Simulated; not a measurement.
Computed with DFT PBE, scalar-relativistic, plane waves, PAW. All cells share a 420 eV cutoff and Γ-centred k meshes spaced about 0.3 Å⁻¹ or finer (0.25 for metals, 2π included). No spin polarisation.

Temperature and zero-point effects are left out.

Two forms of NaAg₂ were relaxed alike.

A.

```cif
data_structure
_symmetry_space_group_name_H-M 'P4/mmm'
_symmetry_Int_Tables_number 123
_cell_length_a 3.0784
_cell_length_b 3.0784
_cell_length_c 13.0023
_cell_angle_alpha 90.000
_cell_angle_beta 90.000
_cell_angle_gamma 90.000
_cell_volume 123.22
loop_
_atom_site_label
_atom_site_type_symbol
_atom_site_symmetry_multiplicity
_atom_site_Wyckoff_symbol
_atom_site_fract_x
_atom_site_fract_y
_atom_site_fract_z
_atom_site_occupancy
Na1 Na 2 h 0.50000 0.50000 0.32315 1
Ag1 Ag 2 g 0.00000 0.00000 0.85387 1
Ag2 Ag 1 b 0.00000 0.00000 0.50000 1
Ag3 Ag 1 c 0.50000 0.50000 0.00000 1
```

B.

```cif
data_structure
_symmetry_space_group_name_H-M 'I4/mmm'
_symmetry_Int_Tables_number 139
_cell_length_a 3.5570
_cell_length_b 3.5570
_cell_length_c 10.1203
_cell_angle_alpha 90.000
_cell_angle_beta 90.000
_cell_angle_gamma 90.000
_cell_volume 128.04
loop_
_atom_site_label
_atom_site_type_symbol
_atom_site_symmetry_multiplicity
_atom_site_Wyckoff_symbol
_atom_site_fract_x
_atom_site_fract_y
_atom_site_fract_z
_atom_site_occupancy
Na1 Na 2 a 0.00000 0.00000 0.00000 1
Ag1 Ag 4 e 0.00000 0.00000 0.31408 1
```

Question: Which is lower in energy, and by how much?

Answer: A is lower, by 12 meV/atom. A has space group P4/mmm (No. 123), 20.5 Å³/atom and no gap on its mesh; B has the MoSi2 (C11b) type, space group I4/mmm (No. 139), 21.3 Å³/atom and no gap. Counting all near atoms (those within 1.25 times the shortest distance at each site; a plus sign parts nearer from farther groups), A has Na 12, Ag 12 and B has Na 10+4, Ag 4+5. The denser one is the lower, and pressure would at first widen the difference. In A, around Na lie 4 Na at 3.08 Å and 8 Ag at 3.17 Å; around Ag on a site of symmetry 4mm lie 4 Ag at 2.89 Å, 4 Ag at 3.08 Å and 4 Na at 3.17 Å; around Ag on a site of symmetry 4/mmm lie 4 Ag at 3.08 Å and 8 Na at 3.17 Å; 1 more site not described. In B, Na is surrounded by 10 Ag at 3.14–3.18 Å and 4 Na at 3.56 Å; Ag has 4 Ag at 2.83 Å and 5 Na at 3.14–3.18 Å. Both come from trial cells of a structure search, whose lowest cell (cubic Laves (C15) type, Fd-3m, 21.5 Å³/atom) lies 121 meV/atom below the lower of the two. The part of the Crystallography Open Database at hand lists NaAg2 in space group No. 227, which no cell shown has.

For metals, differences of a few meV/atom aren't resolved. Cells relaxed within their symmetry can be saddle points. Some types were kept out of the candidates beforehand, so the set may lack a known form.

Cost: 3 of the runs behind this (PBE cell relaxation; inputs of 3 to 6 atoms) took 56 s to 3.4 min of wall time each, on one thread of Arm Neoverse N1. Launch command: `dft run input.yaml --threads 1 --pin off --max-ram 2560MiB --backend cpu --events-out ev --progress --plain --runs-dir out`. The hosts were shared, and the program was a development build.
